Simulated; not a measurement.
The cell is BeS, NiAs type; cell and atoms were relaxed with r2SCAN. It is hexagonal, P6_3/mmc (No. 194); conventional cell a = 3.300 Å, c = 5.255 Å, 12.39 Å³ an atom. Be is surrounded by 6 S at 2.31 Å; S is surrounded by 6 Be at 2.31 Å.

```cif
data_structure
_symmetry_space_group_name_H-M 'P6_3/mmc'
_symmetry_Int_Tables_number 194
_cell_length_a 3.3002
_cell_length_b 3.3002
_cell_length_c 5.2552
_cell_angle_alpha 90.000
_cell_angle_beta 90.000
_cell_angle_gamma 120.000
_cell_volume 49.57
loop_
_atom_site_label
_atom_site_type_symbol
_atom_site_symmetry_multiplicity
_atom_site_Wyckoff_symbol
_atom_site_fract_x
_atom_site_fract_y
_atom_site_fract_z
_atom_site_occupancy
Be1 Be 2 a 0.00000 0.00000 0.00000 1
S1 S 2 c 0.33333 0.66667 0.25000 1
```

5 runs of a PAW code on this cell differ in the functional (and in the settings that go with it). Levels are in eV from each run's valence top; v1 is the last filled band, c1 the first empty one.

Run A, mean stress -5.4 GPa (compression positive):
```tsv
point	v2	v1	c1	c2
Γ	-0.74	0.00	3.33	4.72
M	-2.67	-0.62	3.03	3.70
K	-3.74	-3.74	1.45	7.42
A	-0.69	-0.69	4.22	4.22
```

Run B, mean stress 0.0 GPa (compression positive):
```tsv
point	v2	v1	c1	c2
Γ	-0.80	0.00	4.04	5.55
M	-2.75	-0.69	3.52	4.33
K	-3.82	-3.82	1.81	8.16
A	-0.73	-0.73	4.94	4.94
```

Run C, mean stress -0.8 GPa (compression positive):
```tsv
point	v2	v1	c1	c2
Γ	-0.77	0.00	4.18	5.58
M	-2.76	-0.64	3.81	4.57
K	-3.87	-3.87	2.12	8.41
A	-0.71	-0.71	5.08	5.08
```

Run D, mean stress -1.1 GPa (compression positive):
```tsv
point	v2	v1	c1	c2
Γ	-0.85	0.00	5.49	7.08
M	-2.92	-0.70	4.96	5.89
K	-4.13	-4.13	3.22	9.95
A	-0.77	-0.77	6.44	6.44
```

Run E, mean stress -1.7 GPa (compression positive):
```tsv
point	v2	v1	c1	c2
Γ	-0.80	0.00	5.14	6.63
M	-2.87	-0.66	4.71	5.55
K	-4.06	-4.06	2.98	9.54
A	-0.75	-0.75	6.08	6.08
```

**Question.** Match the runs to LDA, r2SCAN, DDH-PBE0, PBE0, r2SCAN0.

**Answer.** A is LDA, B is r2SCAN, C is DDH-PBE0, D is r2SCAN0, E is PBE0. In order of the gap: LDA 1.45, r2SCAN 1.81, DDH-PBE0 2.12, PBE0 2.98, r2SCAN0 3.22 eV. The stress vanishes for r2SCAN, which relaxed the cell.

Values at 0 K without nuclear motion; spin polarisation is off, and the phase may be a hypothetical one.

The program warns that its thresholds are loose for a hybrid's stress.

The meshes of the hybrids are coarse, so their gaps aren't converged to the digits shown.

Time and hardware: 9 timed runs behind this (inputs of 4 atoms) took 1.9 to 57 s of wall time each (median 9.6 s), on 2 threads of Arm Neoverse V1. Among them: LDA single point, 1.9 s; PBE band structure, 2.3 s; r2SCAN single point, 4.6 s; PBE relaxation, 9.6 s; PBE0 single point, 35 s; r2SCAN0 single point, 48 s. Launch command: `dft run input.yaml --threads 2 --pin off --max-ram 2211MiB --backend cpu --events-out ev --progress --plain --runs-dir out`. The times give a sense of scale, and aren't a controlled comparison. The hosts were shared, and the program was a development build.
